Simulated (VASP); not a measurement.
# BaZrO3 (Pm-3m) in VASP: band structure with r2SCAN

Aim: the band structure of BaZrO3 with r2SCAN.

Everything below comes from runs of VASP 6.6.1. Logs are shortened: lines on timing, memory, paths and dates and some standing lists are left out, and cuts for length are marked.

## 1. The crystal as given

It takes space group Pm-3m (No. 221, cubic). The conventional cell has a = 4.212 Å, b = 4.212 Å, c = 4.212 Å, α = 90.00°, β = 90.00°, γ = 90.00°. Ba (site symmetry m-3m) is surrounded by 12 O at 2.98 Å. Zr (site symmetry m-3m) has 6 O at 2.11 Å as nearest neighbours. O (site symmetry 4/mmm) is surrounded by 2 Zr at 2.11 Å.

The cell was built by a generator and needn't be a form met in nature.

## 2. Band structure, r2SCAN

File INCAR:

```
SYSTEM = BaZrO3
ALGO     = Normal         ! electronic algorithm
EDIFF    = 1E-6           ! SCF threshold, eV
ENCUT    = 520            ! plane-wave cutoff, eV
ISIF     = 2              ! what is computed and relaxed
ISMEAR   = 0              ! smearing method
KPAR     = 2            
LASPH    = .True.         ! aspherical terms in the spheres
LCHARG   = .False.        ! write CHGCAR
LMAXMIX  = 4              ! l up to which the mixer works
LMIXTAU  = .True.       
LREAL    = .False.        ! projectors in reciprocal space
LWAVE    = .False.        ! write WAVECAR
METAGGA  = R2SCAN         ! meta-GGA
NELM     = 60             ! most SCF steps
PREC     = Accurate       ! precision mode
SIGMA    = 0.02           ! smearing width, eV
```

File KPOINTS:

```
k-points
0
Gamma
  6 6 6
  0 0 0
```

File POSCAR:

```
BaZrO3                                  
1.0
    4.2124357896     -0.0000000000      0.0000000000
   -0.0000000000      4.2124357896     -0.0000000000
    0.0000000000     -0.0000000000      4.2124357896
  Ba              Zr              O             
     1     1     3
Direct
     0.0000000000000000    0.0000000000000000    0.0000000000000000
     0.5000000000000000    0.5000000000000000    0.5000000000000000
     0.5000000000000000    0.5000000000000000    0.0000000000000000
     0.0000000000000000    0.5000000000000000    0.5000000000000000
     0.5000000000000000    0.0000000000000000    0.5000000000000000
```

File KPOINTS_OPT:

```
path GXMGRX,MR
15
line-mode
reciprocal
 0.0000000000  0.0000000000  0.0000000000  G
 0.0000000000  0.5000000000  0.0000000000  X

 0.0000000000  0.5000000000  0.0000000000  X
 0.5000000000  0.5000000000  0.0000000000  M

 0.5000000000  0.5000000000  0.0000000000  M
 0.0000000000  0.0000000000  0.0000000000  G

 0.0000000000  0.0000000000  0.0000000000  G
 0.5000000000  0.5000000000  0.5000000000  R

 0.5000000000  0.5000000000  0.5000000000  R
 0.0000000000  0.5000000000  0.0000000000  X

 0.5000000000  0.5000000000  0.0000000000  M
 0.5000000000  0.5000000000  0.5000000000  R
```

Potentials or basis: VASP PAW PBE potentials, release 64 (Ba_sv, Zr_sv, O).

Command:

```
cat potpaw_PBE.64/Ba_sv/POTCAR potpaw_PBE.64/Zr_sv/POTCAR potpaw_PBE.64/O/POTCAR > POTCAR
mpirun -np 2 vasp_std > vasp.out
```

OUTCAR:

```text
SYSTEM = BaZrO3
   EDIFF = 1E-6
   ENCUT = 520
   ISIF = 2
   ISMEAR = 0
   LASPH = .True.
   LREAL = .False.
   METAGGA = R2SCAN
   NELM = 60
   PREC = Accurate

 ion  position               nearest neighbor table
   1  0.000  0.000  0.000-   3 2.98   4 2.98   5 2.98   4 2.98   5 2.98   3 2.98   4 2.98   4 2.98
                             3 2.98   5 2.98   5 2.98   3 2.98   2 3.65   2 3.65   2 3.65   2 3.65
   2  0.500  0.500  0.500-   3 2.11   4 2.11   5 2.11   3 2.11   5 2.11   4 2.11   1 3.65   1 3.65
                             1 3.65   1 3.65   1 3.65   1 3.65   1 3.65   1 3.65
   3  0.500  0.500  0.000-   2 2.11   2 2.11   1 2.98   1 2.98   1 2.98   1 2.98
   4  0.000  0.500  0.500-   2 2.11   2 2.11   1 2.98   1 2.98   1 2.98   1 2.98
   5  0.500  0.000  0.500-   2 2.11   2 2.11   1 2.98   1 2.98   1 2.98   1 2.98

  LATTYP: Found a simple cubic cell.
 ALAT       =     4.2124357896

  Lattice vectors:

 A1 = (   4.2124357896,   0.0000000000,   0.0000000000)
 A2 = (   0.0000000000,   4.2124357896,   0.0000000000)
 A3 = (   0.0000000000,   0.0000000000,   4.2124357896)

Analysis of symmetry for initial positions (statically):
=====================================================================
 Subroutine PRICEL returns:
 Original cell was already a primitive cell.

 Routine SETGRP: Setting up the symmetry group for a
 simple cubic supercell.

 Subroutine GETGRP returns: Found 48 space group operations
 (whereof 48 operations were pure point group operations)
 out of a pool of 48 trial point group operations.

The static configuration has the point symmetry O_h .

Analysis of symmetry for dynamics (positions and initial velocities):
=====================================================================
 Subroutine PRICEL returns:
 Original cell was already a primitive cell.

 Routine SETGRP: Setting up the symmetry group for a
 simple cubic supercell.

 Subroutine GETGRP returns: Found 48 space group operations
 (whereof 48 operations were pure point group operations)
 out of a pool of 48 trial point group operations.

The dynamic configuration has the point symmetry O_h .

 Subroutine INISYM returns: Found 48 space group operations
 (whereof 48 operations are pure point group operations),
 and found     1 'primitive' translations

----------------------------------------------------------------------------------------

                                     Primitive cell

  volume of cell :      74.7481

  direct lattice vectors                    reciprocal lattice vectors
     4.212435790  0.000000000  0.000000000     0.237392343  0.000000000  0.000000000
     0.000000000  4.212435790  0.000000000     0.000000000  0.237392343  0.000000000
     0.000000000  0.000000000  4.212435790     0.000000000  0.000000000  0.237392343

  length of vectors
     4.212435790  4.212435790  4.212435790     0.237392343  0.237392343  0.237392343

  position of ions in fractional coordinates (direct lattice)
     0.000000000  0.000000000  0.000000000
     0.500000000  0.500000000  0.500000000
     0.500000000  0.500000000  0.000000000
     0.000000000  0.500000000  0.500000000
     0.500000000  0.000000000  0.500000000

  ion indices of the primitive-cell ions
   primitive index   ion index
                 1           1
                 2           2
                 3           3
                 4           4
                 5           5

----------------------------------------------------------------------------------------

 KPOINTS: k-points

Automatic generation of k-mesh.
 Grid dimensions read from file:
 generate k-points for:    6    6    6

 Generating k-lattice:

  Cartesian coordinates                     Fractional coordinates (reciprocal lattice)
     0.039565390  0.000000000  0.000000000     0.166666667  0.000000000  0.000000000
     0.000000000  0.039565390  0.000000000     0.000000000  0.166666667  0.000000000
     0.000000000  0.000000000  0.039565390     0.000000000  0.000000000  0.166666667

  Length of vectors
     0.039565390  0.039565390  0.039565390

  Shift w.r.t. Gamma in fractional coordinates (k-lattice)
     0.000000000  0.000000000  0.000000000

 Subroutine IBZKPT returns following result:
 ===========================================

 Found     20 irreducible k-points:

 Following reciprocal coordinates:
            Coordinates               Weight
  0.000000  0.000000  0.000000      1.000000
  0.166667  0.000000  0.000000      6.000000
  0.333333  0.000000  0.000000      6.000000
  0.500000  0.000000  0.000000      3.000000
  0.166667  0.166667  0.000000     12.000000
  0.333333  0.166667  0.000000     24.000000
[... 12 lines left out ...]
  0.500000  0.500000  0.333333      6.000000
  0.500000  0.500000  0.500000      1.000000
   k-points           NKPTS =     20   k-points in BZ     NKDIM =     20   number of bands    NBANDS=     24
   number of dos      NEDOS =    301   number of ions     NIONS =      5
   total plane-waves  NPLWV =  32768
   dimension x,y,z NGX =    32 NGY =   32 NGZ =   32
   dimension x,y,z NGXF=    64 NGYF=   64 NGZF=   64
   ions per type =               1   1   3
   NGX,Y,Z   is equivalent  to a cutoff of  12.63, 12.63, 12.63 a.u.
   NGXF,Y,Z  is equivalent  to a cutoff of  25.26, 25.26, 25.26 a.u.
 SYSTEM =  BaZrO3
   PREC   = accura    normal or accurate (medium, high low for compatibility)
   ISTART =      0    job   : 0-new  1-cont  2-samecut
   ICHARG =      2    charge: 1-file 2-atom 10-const
   ISPIN  =      1    spin polarized calculation?
   LNONCOLLINEAR =      F non collinear calculations
   LSORBIT =      F    spin-orbit coupling
   LASPH  =      T    aspherical Exc in radial PAW
   ENCUT  =  520.0 eV  38.22 Ry    6.18 a.u.   7.83  7.83  7.83*2*pi/ulx,y,z
   NELM   =     60;   NELMIN=  2; NELMDL= -5     # of ELM steps
   EDIFF  = 0.1E-05   stopping-criterion for ELM
   LREAL  =      F    real-space projection
   EDIFFG = 0.1E-04   stopping-criterion for IOM
   NSW    =      0    number of steps for IOM
   IBRION =     -1    ionic relax: 0-MD 1-quasi-New 2-CG
   NFREE  =      0    steps in history (QN), initial steepest desc. (CG)
   ISIF   =      2    stress and relaxation
   ISYM   =      2    0-nonsym 1-usesym 2-fastsym
   POTIM  = 0.5000    time-step for ionic-motion
   TEBEG  =    0.0;   TEEND  =   0.0 temperature during run
   PSTRESS=    0.0 pullay stress
   NELECT =      40.0000    total number of electrons
   NUPDOWN=      -1.0000    fix difference up-down
   EMIN   =  10.00;   EMAX   =-10.00  energy-range for DOS
   EFERMI =   0.00;   METHOD = LEGACY
   ISMEAR =     0;   SIGMA  =   0.02  broadening in eV -4-tet -1-fermi 0-gaus
   EFERMI_NEDOS =   21; number of points for ismear=-14 and -15
   IALGO  =     38    algorithm
   IMIX   =      4    mixing-type and parameters
     AMIX     =   0.40;   BMIX     =  1.00
     AMIX_MAG =   1.60;   BMIX_MAG =  1.00
  volume/ion in A,a.u.               =      14.95       100.88
  Fermi-wavevector in a.u.,A,eV,Ry     =   1.329112  2.511657 24.035213  1.766538
  Thomas-Fermi vector in A             =   2.458299
   LORBIT       =      0    0 simple, 1 ext, 2 COOP (PROOUT), +10 PAW based schemes
   METAGGA = R2SCAN    functional components
   LHFCALC =     F    Hartree Fock is set to
   AEXX    =    0.0000 exact exchange contribution
   IVDW    =     0    specifies the selected vdW correction
   LEPSILON=     F    determine dielectric tensor
   LRPA    =     F    only Hartree local field effects (RPA)
 non-spin polarized calculation
 Gauss-broadening in eV      SIGMA  =   0.02
  energy-cutoff  :      520.00
  volume of cell :       74.75
 maximum number of plane-waves:      2040
 NGX is ok and might be reduce to    32
   NGX = 15   NGY = 15   NGZ = 15

 number of electron      39.9999991 magnetization

 Free energy of the ion-electron system (eV)
  ---------------------------------------------------
  ext. energy  EPLUGINS =         0.00000000
  ---------------------------------------------------
  free energy    TOTEN  =       -85.10732711 eV

  energy without entropy =      -85.10732711  energy(sigma->0) =      -85.10732711

 E-fermi :   3.4917     XC(G=0): -11.3086

 val. band max:        3.3766956737   @ k =   0.5000   0.5000   0.5000
 cond. band min:       7.0431295964   @ k =   0.0000   0.0000   0.0000
 fundamental gap:      3.6664339227
 Fermi energy:         3.4917243112

 k-point     1 :       0.0000    0.0000    0.0000
  band No.  band energies     occupation
      1     -45.2339      2.00000
      2     -22.6641      2.00000
      3     -22.6560      2.00000
      4     -22.6560      2.00000
      5     -22.6560      2.00000
      6     -13.9404      2.00000
[... 16 lines left out ...]
     23       7.0431      0.00000
     24       8.5269      0.00000

 k-point     2 :       0.1667    0.0000    0.0000
  band No.  band energies     occupation
      1     -45.2330      2.00000
      2     -22.8070      2.00000
      3     -22.6544      2.00000
      4     -22.6544      2.00000
      5     -22.5667      2.00000
      6     -13.9423      2.00000
[... 16 lines left out ...]
     23       7.6280      0.00000
     24       8.9505      0.00000

 k-point     3 :       0.3333    0.0000    0.0000
  band No.  band energies     occupation
      1     -45.2313      2.00000
      2     -22.9638      2.00000
      3     -22.6512      2.00000
      4     -22.6512      2.00000
      5     -22.5112      2.00000
      6     -14.0350      2.00000
[... 16 lines left out ...]
     23       8.8188      0.00000
     24       9.8201      0.00000

 k-point     4 :       0.5000    0.0000    0.0000
  band No.  band energies     occupation
      1     -45.2304      2.00000
      2     -23.0321      2.00000
      3     -22.6496      2.00000
      4     -22.6496      2.00000
      5     -22.4908      2.00000
      6     -14.0879      2.00000
[... 16 lines left out ...]
     23       9.4987      0.00000
     24      10.2901      0.00000

 k-point     5 :       0.1667    0.1667    0.0000
  band No.  band energies     occupation
      1     -45.2322      2.00000
      2     -22.8260      2.00000
      3     -22.7238      2.00000
      4     -22.6528      2.00000
      5     -22.5327      2.00000
      6     -13.8921      2.00000
[... 343 lines left out ...]
 k-point    18 :       0.5000    0.3333    0.3333
  band No.  band energies     occupation
      1     -45.2252      2.00000
      2     -22.9202      2.00000
      3     -22.8476      2.00000
      4     -22.8457      2.00000
      5     -22.5465      2.00000
      6     -13.1102      2.00000
[... 16 lines left out ...]
     23      10.3069      0.00000
     24      10.5751      0.00000

 k-point    19 :       0.5000    0.5000    0.3333
  band No.  band energies     occupation
      1     -45.2244      2.00000
      2     -22.9100      2.00000
      3     -22.9100      2.00000
      4     -22.8446      2.00000
      5     -22.5466      2.00000
      6     -13.0280      2.00000
[... 16 lines left out ...]
     23      10.0875      0.00000
     24      10.6985      0.00000

 k-point    20 :       0.5000    0.5000    0.5000
  band No.  band energies     occupation
      1     -45.2235      2.00000
      2     -22.9077      2.00000
      3     -22.9077      2.00000
      4     -22.9077      2.00000
      5     -22.5380      2.00000
      6     -12.7500      2.00000
[... 16 lines left out ...]
     23       9.9411      0.00000
     24      10.7873      0.00000

------------------------ aborting loop because EDIFF is reached ----------------------------------------

  FORCE on cell =-STRESS in cart. coord.  units (eV):
  Direction    XX          YY          ZZ          XY          YZ          ZX
  --------------------------------------------------------------------------------------
  -------------------------------------------------------------------------------------
  Total        0.1476747      0.1476747      0.1476747     -0.0000000      0.0000000     -0.0000000
  in kB        3.1653137      3.1653137      3.1653137     -0.0000000      0.0000000     -0.0000000
  external PRESSURE =       3.1653137 kB  Pullay stress =       0.0000000 kB

 VOLUME and BASIS-vectors are now :
 -----------------------------------------------------------------------------
  energy-cutoff  :      520.00
  volume of cell :       74.75
      direct lattice vectors                 reciprocal lattice vectors
     4.212435790  0.000000000  0.000000000     0.237392343  0.000000000  0.000000000
     0.000000000  4.212435790  0.000000000     0.000000000  0.237392343  0.000000000
     0.000000000  0.000000000  4.212435790     0.000000000  0.000000000  0.237392343

 POSITION                                       TOTAL-FORCE (eV/Angst)
 -----------------------------------------------------------------------------------
      0.00000      0.00000      0.00000         0.000000      0.000000      0.000000
      2.10622      2.10622      2.10622         0.000000      0.000000      0.000000
      2.10622      2.10622      0.00000         0.000000      0.000000      0.000000
      0.00000      2.10622      2.10622         0.000000      0.000000      0.000000
      2.10622      0.00000      2.10622         0.000000      0.000000      0.000000
 -----------------------------------------------------------------------------------
    total drift:                                0.000000     -0.000000     -0.000000

  FREE ENERGIE OF THE ION-ELECTRON SYSTEM (eV)
  ---------------------------------------------------
  free  energy   TOTEN  =       -85.1073271092 eV

  energy  without entropy=      -85.1073271092  energy(sigma->0) =      -85.10732711
```

Run time: 96 s. Hardware: 2 MPI ranks of Intel Xeon Platinum 8488C (Sapphire Rapids), shared host; peak memory 0.21 GiB.

What came out:

- Free energy: -85.1073 eV
- Pressure: 0.3 GPa
- Band gap on the k mesh: 3.67 eV, indirect (least direct gap 3.93 eV)
- Band gap along the path: 3.67 eV, indirect (least direct gap 3.93 eV)

Levels at the corners of the path, in eV from the valence-band top:
```csv
point,band 16,band 17,band 18,band 19,band 20,band 21,band 22,band 23,band 24
Γ,-0.99,-0.99,-0.26,-0.26,-0.26,3.67,3.67,3.67,5.15
X,-1.71,-1.71,-1.65,-0.50,-0.50,4.09,6.12,6.12,6.91
X,-1.71,-1.71,-1.65,-0.50,-0.50,4.09,6.12,6.12,6.91
M,-2.34,-0.94,-0.94,-0.86,-0.07,6.09,6.09,6.90,7.05
M,-2.34,-0.94,-0.94,-0.86,-0.07,6.09,6.09,6.90,7.05
Γ,-0.99,-0.99,-0.26,-0.26,-0.26,3.67,3.67,3.67,5.15
Γ,-0.99,-0.99,-0.26,-0.26,-0.26,3.67,3.67,3.67,5.15
R,-2.55,-2.55,0.00,0.00,0.00,6.56,6.56,6.56,7.41
R,-2.55,-2.55,0.00,0.00,0.00,6.56,6.56,6.56,7.41
X,-1.71,-1.71,-1.65,-0.50,-0.50,4.09,6.12,6.12,6.91
M,-2.34,-0.94,-0.94,-0.86,-0.07,6.09,6.09,6.90,7.05
R,-2.55,-2.55,0.00,0.00,0.00,6.56,6.56,6.56,7.41
```

Caveat: the PAW data sets were made with another functional, which shifts forces and pressure a little; spin-orbit coupling is left out, which moves the levels of the heavy elements.
